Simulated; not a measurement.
**What DFT gives for Sr$_{2}$MgMoO$_{6}$**

```xyz
10
Lattice="-0.0026 5.6064 0.0032 5.6086 -0.0030 0.0056 2.7971 2.7988 -3.9739" Properties=species:S:1:pos:R:3 pbc="T T T"
Sr    5.6903    2.8604   -1.7841
Sr    2.7222    5.7606   -2.0275
Mo    2.8614    2.8783   -3.8302
Mg    5.5975    5.5024   -3.9169
O     2.7270    2.7795   -2.1338
O     5.7274    5.6196   -1.8692
O     1.5225    1.3228   -0.1564
O     4.0203    4.1448   -0.0773
O     7.1374    4.2869   -3.9524
O     1.2554    4.1269   -0.1523
```

Single point with PBE, with U_eff = 1.03 eV on Mo d, V = 0.87 eV between Mo d and O p within 2.045 Å (all-electron-ortho-atomic projectors), collinear spin. Cutoff 420 eV, PAW datasets, 4×4×5 (shifted by 0.5, 0.5, 0.5 steps) k mesh, methfessel-paxton filling (width 0.0506 eV).

The state carries no moments; the state need not be the lowest.

(1) What do density and ELF say about some of the short contacts?

(2) Is the cell too large or too small?

(3) What is the character of the valence top and the conduction bottom?

(4) What is the band gap?

(5) Which atom feels the largest force, and which way?

Origin: a strained cell with displaced atoms, so it need not be a known compound. Caveats: the input typed no starting moments; an odd or shifted mesh can miss the band edges, so this level's true gap may be smaller; atoms or cell far from equilibrium.

Answers

(1) Mo–O at 1.70 Å: least valence density 1.76 e/Å³ and ELF 0.39 there. Mg–O at 1.89 Å: least valence density 0.42 e/Å³ and ELF 0.12 there. Sr–O at 2.38 Å: least valence density 0.33 e/Å³ and ELF 0.13 there, a closed-shell (ionic or weak) contact. These are pseudo-fields; inside the PAW spheres they differ from the all-electron ones.

(2) The pressure is 5.0 GPa (compression positive), so with the atoms held at these fractions the cell would first expand; the forces are large, so a full relaxation may end otherwise. The principal stresses -1.0, 4.0, 11.9 GPa differ, so its shape would change too.

(3) Within 0.7 eV of the edges, the states project mainly on O p (95 %) below the gap and on Mo d (57 %) and O p (36 %) above it.

(4) The gap on the k mesh is 1.56 eV; the mesh may miss the band edges, so the true gap of this level can be smaller.

(5) The largest is on Mo3: 8.53 eV/Å, components (0.25, -0.43, -8.52). It makes 173° with the line to a nearest neighbour, O5 at 1.70 Å, pointing away from it.

The run behind this (10 atoms in its input) needed 90 s of wall time on 2 threads (processor not recorded). The program was a development build.
